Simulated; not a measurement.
Al3BP4: start and end of a relaxation

The guess for Al3BP4 was proposed by analogy with related compounds (I-42m, No. 121). Its size is a guess.

start.cif

```cif
data_structure
_symmetry_space_group_name_H-M 'P 1'
_symmetry_Int_Tables_number 1
_cell_length_a 6.2462
_cell_length_b 6.2462
_cell_length_c 6.2462
_cell_angle_alpha 131.810
_cell_angle_beta 131.810
_cell_angle_gamma 70.529
_cell_volume 132.65
loop_
_atom_site_label
_atom_site_type_symbol
_atom_site_fract_x
_atom_site_fract_y
_atom_site_fract_z
_atom_site_occupancy
Al1 Al 0.25000 0.75000 0.50000 1
Al2 Al 0.75000 0.25000 0.50000 1
Al3 Al 0.50000 0.50000 0.00000 1
B1 B 0.00000 0.00000 0.00000 1
P1 P 0.11500 0.11500 0.46000 1
P2 P 0.65500 0.65500 0.54000 1
P3 P 0.34500 0.88500 0.00000 1
P4 P 0.88500 0.34500 0.00000 1
```

Computed with an electronic-structure code, DFT PBE, scalar-relativistic, plane waves, PAW. Cutoff 420 eV, Gaussian smearing, Γ-centred meshes. Cell and atoms relax first on a coarse mesh, the cell is then made exact in the group found at 0.06 to 0.08 Å, and last on a converged mesh; the steps can't lower the symmetry of their start. No spin polarisation.

end.cif

```cif
data_structure
_symmetry_space_group_name_H-M 'P 1'
_symmetry_Int_Tables_number 1
_cell_length_a 6.4331
_cell_length_b 6.4331
_cell_length_c 6.4331
_cell_angle_alpha 131.511
_cell_angle_beta 131.511
_cell_angle_gamma 71.002
_cell_volume 146.18
loop_
_atom_site_label
_atom_site_type_symbol
_atom_site_fract_x
_atom_site_fract_y
_atom_site_fract_z
_atom_site_occupancy
Al1 Al 0.25000 0.75000 0.50000 1
Al2 Al 0.75000 0.25000 0.50000 1
Al3 Al 0.50000 0.50000 0.00000 1
B1 B 0.00000 0.00000 0.00000 1
P1 P 0.10478 0.10478 0.43745 1
P2 P 0.66732 0.66732 0.56255 1
P3 P 0.33268 0.89522 0.00000 1
P4 P 0.89522 0.33268 0.00000 1
```

The symmetry stays I-42m (No. 121). The volume per atom grows by 10.2 %, from 16.6 to 18.3 Å³. The shortest distance goes from 2.03 Å (B–P) to 2.02 Å (B–P).

```
Volume per atom                          : 18.27 Å³
Density                                  : 2.45 g/cm³
Formation energy                         : −0.468 eV/atom
Gap on the 8×8×8 mesh of the 8-atom cell : 1.14 eV
```

The zero of energy is the elements' standard structures at the same level; no fitted shifts are applied. The references include black phosphorus. It lies below the elements, which doesn't yet make it stable against other compounds or structures.

The last run used Gaussian smearing of 0.02 eV. Kohn–Sham gaps at this level usually fall short of measured ones. The reference form of P is held partly by dispersion forces, which this level lacks. A later test with randomly moved atoms came back to the same energy, though modes that don't fit the test's cell weren't probed.

Time and hardware: of two of the runs behind this (PBE cell relaxation; inputs of 8 atoms), the shorter took 23 s of wall time and the longer 32 s, on one thread of Intel Xeon 6975P-C (Granite Rapids). Launch command: `dft run input.yaml --threads 1 --pin off --max-ram 2560MiB --backend cpu --events-out ev --progress --plain --runs-dir out`. The hosts were shared, and the program was a development build.
